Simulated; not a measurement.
All numbers below come from DFT PBE, scalar-relativistic, plane waves, PAW. Settings: cutoff 420 eV, Γ-centred meshes spaced at most about 0.3 Å⁻¹, and about 0.25 Å⁻¹ or finer for metals (2π included), Gaussian smearing. No spin polarisation.

All energies are static (0 K, no zero-point motion).

**Question.** Which of these relaxed structures of Lu2Si3P is the lowest in energy?
A.

```
CELL_PARAMETERS angstrom
5.39279 0.00000 0.00000
0.00000 5.39279 0.00000
0.00000 0.00000 6.72882
ATOMIC_POSITIONS crystal
Lu 0.00000 0.50000 0.50000
Lu 0.50000 0.00000 0.50000
Si 0.00000 0.00000 0.16591
Si 0.00000 0.00000 0.83409
Si 0.00000 0.00000 0.50000
P 0.50000 0.50000 0.50000
```

B.

```
CELL_PARAMETERS angstrom
-2.70204 2.70204 4.70352
2.70204 -2.70204 4.70352
2.70204 2.70204 -4.70352
ATOMIC_POSITIONS crystal
Lu 0.50000 0.00000 0.50000
Lu 0.00000 0.50000 0.50000
Si 0.25394 0.25394 0.00000
Si 0.74606 0.74606 0.00000
Si 0.50000 0.50000 0.00000
P 0.00000 0.00000 0.00000
```

**Answer.** B. The other, A, lies 235 meV/atom higher. Forms: B I4/mmm; A P4/mmm. Counting Lu or Si atoms around P (for each partner element, those within 1.25 times its shortest distance or 1.15 times the sum of covalent radii, where it is the nearest in units of that sum or under 1.3; a plus sign parts groups by distance over the sum of covalent radii): B has P 4+2; A has P 4. B holds Si–Si units of three or more atoms (shortest 2.31 Å); A holds Si–Si chains (shortest 2.23 Å). Both come from invented guesses. The lowest form computed isn't among them: it has space group P-6m2 (No. 187), 18.2 Å³/atom and lies 0.39 eV/atom below the best shown.

Cells relaxed within their symmetry can be saddle points. Some structure types and database cells were kept out of the candidates from the start, so a known form may be missing.
